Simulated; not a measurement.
# Be3Hg: rattling a relaxed structure

The calculation used DFT PBE, scalar-relativistic, plane waves, PAW. Cutoff 420 eV; k points 14×14×14 on the computed 4-atom cell (Γ-centred); Gaussian smearing, width 0.10 eV; no spin polarisation.

The cell below (4 atoms, Pm-3m (No. 221)) is relaxed within its symmetry. It is a trial structure, and others of Be3Hg can lie lower.

```
Be Hg
1.0
     3.59842    0.00000    0.00000
     0.00000    3.59842    0.00000
     0.00000    0.00000    3.59842
Be Hg
3 1
Cartesian
  0.0000 1.7992 1.7992
  1.7992 0.0000 1.7992
  1.7992 1.7992 0.0000
  0.0000 0.0000 0.0000
```

For the test a repeat of it with 8 atoms was strained at random by about 1.5 %, the atoms were moved at random (σ = 0.15 Å), and all was relaxed without symmetry on a coarse k mesh with 0.1 eV smearing.

For metals, differences of a few meV/atom aren't resolved. Spin–orbit coupling is left out.

(1) Does it come back?

## Answers

(1) It returns to Pm-3m (No. 221), within 1 meV/atom of the start's energy. No instability shows in this cell, though one random start can't exclude a very soft mode.

Cost: 3 runs of about 2.9 core-minutes in all, on Intel Xeon Platinum 8259CL (Skylake/Cascade Lake) (shared hosts).